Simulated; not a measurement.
# Forms of Mg₃BeTe₄: one energy to predict

Theory: DFT PBE, scalar-relativistic, plane waves, PAW. All cells share a 420 eV cutoff and Γ-centred k meshes spaced about 0.3 Å⁻¹ or finer (0.25 for metals, 2π included). No spin polarisation.

All energies are static (0 K, no zero-point motion). Rows are sorted by volume; energies count from the lowest form computed. Coordination counts Te atoms around Be and Mg (those within 1.25 times the shortest such distance or 1.15 times the sum of covalent radii). The table shows 5 of 6 forms computed.

```tsv
row	form	source	atoms	coordination	V (Å³/atom)	gap on mesh (eV)	ΔE (meV/atom)
1	I-42m	invented	8	Mg 4, Be 4	31.2	2.41	4
2	Pmn2_1	invented	16	Mg 4, Be 4	31.2	2.44	0
3	P-43m	invented	8	Mg 4, Be 4	31.2	2.35	15
4	P-4m2	invented	8	Mg 4, Be 4	31.3	2.29	25
5	P-43m	invented	8	Mg 4, Be 4	36.3	2.29	?
```

The cell of row 5:

```
Mg Be Te
1.0
     6.62124    0.00000    0.00000
     0.00000    6.62124    0.00000
     0.00000    0.00000    6.62124
Mg Be Te
3 1 4
Direct
  0.50000 0.00000 0.00000
  0.00000 0.00000 0.50000
  0.00000 0.50000 0.00000
  0.00000 0.00000 0.00000
  0.22562 0.22562 0.22562
  0.77438 0.77438 0.22562
  0.77438 0.22562 0.77438
  0.22562 0.77438 0.77438
```

**Question.** How far above the lowest form does the open row lie?

**Answer.** 64 meV/atom, which puts it above row 4, the highest in the table. Counting Te atoms around Be and Mg, row 5 and the lowest form (row 2) both have Mg 4, Be 4.

An observed structure of this formula, if there is one, may be missing.

These runs have no spin–orbit coupling, which can matter for Te. Kohn–Sham gaps at this level usually fall short of measured ones. The missing spin–orbit coupling can work the other way here. Cells relaxed within their symmetry can be saddle points. Some candidate types were left out of the draw beforehand, so a known form may be missing.

Cost: 12 of the runs behind this (PBE cell relaxation; inputs of 8 to 16 atoms) took 11 s to 5.8 min of wall time each (median 34 s), on one thread of Intel Xeon 6975P-C (Granite Rapids). Launch command: `dft run input.yaml --threads 1 --pin off --max-ram 2560MiB --backend cpu --events-out ev --progress --plain --runs-dir out`. The hosts were shared, so the times are rough. The program was a development build.
